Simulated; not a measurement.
**AuCu3-type LaPd3**

Level of theory: DFT, PBE, scalar-relativistic, no spin polarisation; plane waves to 420 eV with PAW datasets, Γ-centred 6×3×6 mesh, 0.05 eV Gaussian smearing. The datasets are the program's generated set soft_2.

```yaml
crystal:
  lattice:
    - [4.22977, 0.00000, 0.00000]
    - [0.00000, 8.45953, 0.00000]
    - [0.00000, 0.00000, 4.22977]
  atoms:
    - { symbol: La, position: [0.00000, 0.00000, 0.00000] }
    - { symbol: Pd, position: [0.00000, 0.25000, 0.50000] }
    - { symbol: Pd, position: [0.50000, 0.25000, 0.00000] }
    - { symbol: Pd, position: [0.50000, 0.00000, 0.50000] }
    - { symbol: La, position: [0.00000, 0.50000, 0.00000] }
    - { symbol: Pd, position: [0.00000, 0.75000, 0.50000] }
    - { symbol: Pd, position: [0.50000, 0.75000, 0.00000] }
    - { symbol: Pd, position: [0.50000, 0.50000, 0.50000] }
```

The compound is reported in the structure type of the start.

The cell above (space group Pm-3m at a tolerance of 0.05 Å) comes from a relaxation within its symmetry on a finer mesh. All atoms were then moved at random (spread 0.05 Å) and the cell was relaxed without symmetry.

Is the structure a local minimum under this test?

It returns: the energy ends within 0.1 meV/atom of the undisturbed cell and space group Pm-3m is found again (tolerance 0.05 Å). The test covers only distortions that fit this cell.

Spin–orbit coupling, which matters for such heavy elements, is left out. The k-mesh is coarse, so small energy differences aren't converged.

Wall time of the runs with 8 atoms in the input, where recorded: PBE single point, 7.5 s; PBE cell relaxation, 3.4 min. They ran on 2 threads of Arm Neoverse V2. Launch command: `dft run input.yaml --threads 2 --pin off --max-ram 2662MiB --backend cpu --events-out ev --progress --plain --runs-dir out`. Each time covers all that its run computed. The hosts were shared, and the program was a development build.
